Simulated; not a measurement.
Method: DFT PBE, scalar-relativistic, plane waves, PAW, and for the lanthanide a 4f-in-core norm-conserving potential. All cells share a 630 eV cutoff and Γ-centred k meshes spaced at most about 0.3 Å⁻¹ (about 0.25 or finer for metals, 2π included). No spin polarisation.

These are static total energies at zero pressure.

Question: Order these relaxed structures of DyTe₂As₃ by energy, lowest first, with the energy over the lowest of them.
A.

```cif
data_structure
_symmetry_space_group_name_H-M 'P6/mmm'
_symmetry_Int_Tables_number 191
_cell_length_a 5.6076
_cell_length_b 5.6076
_cell_length_c 5.6166
_cell_angle_alpha 90.000
_cell_angle_beta 90.000
_cell_angle_gamma 120.000
_cell_volume 152.95
loop_
_atom_site_label
_atom_site_type_symbol
_atom_site_symmetry_multiplicity
_atom_site_Wyckoff_symbol
_atom_site_fract_x
_atom_site_fract_y
_atom_site_fract_z
_atom_site_occupancy
Dy1 Dy 1 a 0.00000 0.00000 0.00000 1
Te1 Te 2 c 0.33333 0.66667 0.00000 1
As1 As 3 g 0.50000 0.00000 0.50000 1
```

B.

```cif
data_structure
_symmetry_space_group_name_H-M 'R-3m:H'
_symmetry_Int_Tables_number 166
_cell_length_a 5.9844
_cell_length_b 5.9844
_cell_length_c 15.0671
_cell_angle_alpha 90.000
_cell_angle_beta 90.000
_cell_angle_gamma 120.000
_cell_volume 467.30
loop_
_atom_site_label
_atom_site_type_symbol
_atom_site_symmetry_multiplicity
_atom_site_Wyckoff_symbol
_atom_site_fract_x
_atom_site_fract_y
_atom_site_fract_z
_atom_site_occupancy
Dy1 Dy 3 a 0.00000 0.00000 0.00000 1
Te1 Te 6 c 0.00000 0.00000 0.67875 1
As1 As 9 d 0.16667 0.83333 0.83333 1
```

C.

```cif
data_structure
_symmetry_space_group_name_H-M 'P6/mmm'
_symmetry_Int_Tables_number 191
_cell_length_a 5.1328
_cell_length_b 5.1328
_cell_length_c 10.8418
_cell_angle_alpha 90.000
_cell_angle_beta 90.000
_cell_angle_gamma 120.000
_cell_volume 247.37
loop_
_atom_site_label
_atom_site_type_symbol
_atom_site_symmetry_multiplicity
_atom_site_Wyckoff_symbol
_atom_site_fract_x
_atom_site_fract_y
_atom_site_fract_z
_atom_site_occupancy
Dy1 Dy 1 a 0.00000 0.00000 0.00000 1
Te1 Te 2 e 0.00000 0.00000 0.74270 1
As1 As 3 g 0.50000 0.00000 0.50000 1
```

Answer: B (0 meV/atom), A (270 meV/atom), C (819 meV/atom). Forms: B R-3m; A P6/mmm; C P6/mmm. C holds As–As nets (shortest 2.57 Å) (bonds between like non-metal atoms; other contacts aren't counted). All come from invented guesses.

Weakly bound directions are ill-defined at this level, which has no dispersion term (P6/mmm at 41.2 Å³/atom), and this can change margins and order among such cells. Spin–orbit coupling, which can matter for Te, is left out. Cells relaxed within their symmetry can be saddle points. Some candidate types were left out of the draw beforehand, so a known form may be missing.

The lanthanide is trivalent by construction, without f bands, f moments or other valences.
